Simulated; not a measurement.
## C$_{2}$N (P-3m1)

Level of theory: DFT PBE, scalar-relativistic, plane waves, PAW.

Plane waves to 420 eV, a k mesh through Γ of 18×18×4 on the computed 6-atom cell and Gaussian smearing (0.10 eV); no spin polarisation.

The structure is relaxed at this level of theory with its symmetry kept, and needn't be the ground state of this composition.

```
CELL_PARAMETERS angstrom
2.32988 0.00000 0.00000
-1.16494 2.01774 0.00000
0.00000 0.00000 17.21798
ATOMIC_POSITIONS crystal
C 0.33333 0.66667 0.11871
C 0.66667 0.33333 0.79056
C 0.66667 0.33333 0.88129
C 0.33333 0.66667 0.20944
N 0.33333 0.66667 0.76036
N 0.66667 0.33333 0.23964
```

* Space group: P-3m1 (No. 164)
* Volume per atom: 13.49 Å³
* Formation energy from the elements' standard states (uncorrected): +1.624 eV/atom
* Kohn–Sham band gap: none (metal)
* Density of states at the Fermi level: 1.3 states/eV per cell
* Orbital (Löwdin) character within 0.5 eV of the Fermi level: C 2p 62 %, N 2p 19 %, C 2s 18 %

The cell holds layers, chains or molecules and no dispersion correction was added, so their binding is poorly described.

Another cell of C2N relaxed alike, in P6_3/mmc, lies 0.60 eV/atom lower, so this cell isn't the stable form at this level.

The cell was found from a structure generator's guess, not taken from experiment. Löwdin shares on free-atom orbitals overweight diffuse shells.

Wall times with 6 atoms in the input, where recorded: PBE cell relaxation (2 runs), 40 to 81 s each; PBE single point, 3.8 min. They ran on one thread of Intel Xeon at 2.5 GHz (Skylake/Cascade Lake). Launch command: `dft run input.yaml --threads 1 --pin off --max-ram 2560MiB --backend cpu --events-out ev --progress --plain --runs-dir out`. Each time covers all that its run computed. The hosts were shared, and the program was a development build.
